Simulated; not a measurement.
Method: DFT PBE, scalar-relativistic, plane waves, PAW, and for the lanthanide a 4f-in-core norm-conserving potential. The cells use cutoffs of 630 to 690 eV and Γ-centred k meshes spaced at most about 0.3 Å⁻¹ (2π included). No spin polarisation in the final relaxations.

The zero of energy is the elements' standard structures at the same level (O₂ as a molecule); no fitted shifts are applied.

A relaxed structure of Dy2O3 has 13.68 Å³/atom, −3.515 eV/atom against the elements, a gap of 4.21 eV on its mesh:

```cif
data_structure
_symmetry_space_group_name_H-M 'P-3m1'
_symmetry_Int_Tables_number 164
_cell_length_a 3.6659
_cell_length_b 3.6659
_cell_length_c 5.8770
_cell_angle_alpha 90.000
_cell_angle_beta 90.000
_cell_angle_gamma 120.000
_cell_volume 68.40
loop_
_atom_site_label
_atom_site_type_symbol
_atom_site_symmetry_multiplicity
_atom_site_Wyckoff_symbol
_atom_site_fract_x
_atom_site_fract_y
_atom_site_fract_z
_atom_site_occupancy
Dy1 Dy 2 d 0.33333 0.66667 0.25072 1
O1 O 1 a 0.00000 0.00000 0.00000 1
O2 O 2 d 0.33333 0.66667 0.64543 1
```

Q: Ho takes the place of Dy on the same sites, and the cell is relaxed. What changes?

A: Ho2O3 has a = 3.640 Å, c = 5.852 Å: 13.43 Å³/atom, −3.540 eV/atom against the elements, a gap of 4.28 eV on its mesh. The volume per atom changes by -1.8 % and the formation energy by -0.025 eV/atom (from unrounded values). The gap widens by 0.07 eV. Covalent radii: Dy 1.92 Å, Ho 1.92 Å; electronegativities 1.22 and 1.23. Ho is surrounded by 4 O at 2.19–2.31 Å and 3 O at 2.56 Å; O on a site of symmetry -3m has 6 Ho at 2.56 Å and 6 O at 2.95 Å; O on a site of symmetry 3m has 4 Ho at 2.19–2.31 Å, 3 O at 2.71 Å and 3 O at 2.95 Å.

```cif
data_structure
_symmetry_space_group_name_H-M 'P-3m1'
_symmetry_Int_Tables_number 164
_cell_length_a 3.6401
_cell_length_b 3.6401
_cell_length_c 5.8516
_cell_angle_alpha 90.000
_cell_angle_beta 90.000
_cell_angle_gamma 120.000
_cell_volume 67.15
loop_
_atom_site_label
_atom_site_type_symbol
_atom_site_symmetry_multiplicity
_atom_site_Wyckoff_symbol
_atom_site_fract_x
_atom_site_fract_y
_atom_site_fract_z
_atom_site_occupancy
Ho1 Ho 2 d 0.33333 0.66667 0.25086 1
O1 O 1 a 0.00000 0.00000 0.00000 1
O2 O 2 d 0.33333 0.66667 0.64557 1
```

The two cells were relaxed from separate starts that ended on the same group and sites; neither need be the stable form of its compound. Kohn–Sham gaps at this level usually fall short of measured ones. Some types were kept out of the candidates beforehand, so the set may lack a known form.

The lanthanide is trivalent by construction, without f bands, f moments or other valences. The reference runs of the other elements, and any phases without the lanthanide, used 420 eV, which shifts energies against them by under 10 meV/atom. The lanthanide's reference is the lowest of its hcp, dhcp and fcc cells.

Timing: of two of the runs behind this (PBE cell relaxation; inputs of 5 atoms), the shorter took 42 s of wall time and the longer 59 s, on one thread of AMD EPYC (Zen 3). Launch command: `dft run input.yaml --threads 1 --pin off --max-ram 2560MiB --backend cpu --events-out ev --progress --plain --runs-dir out`. The hosts were shared, so the times are rough. The program was a development build.
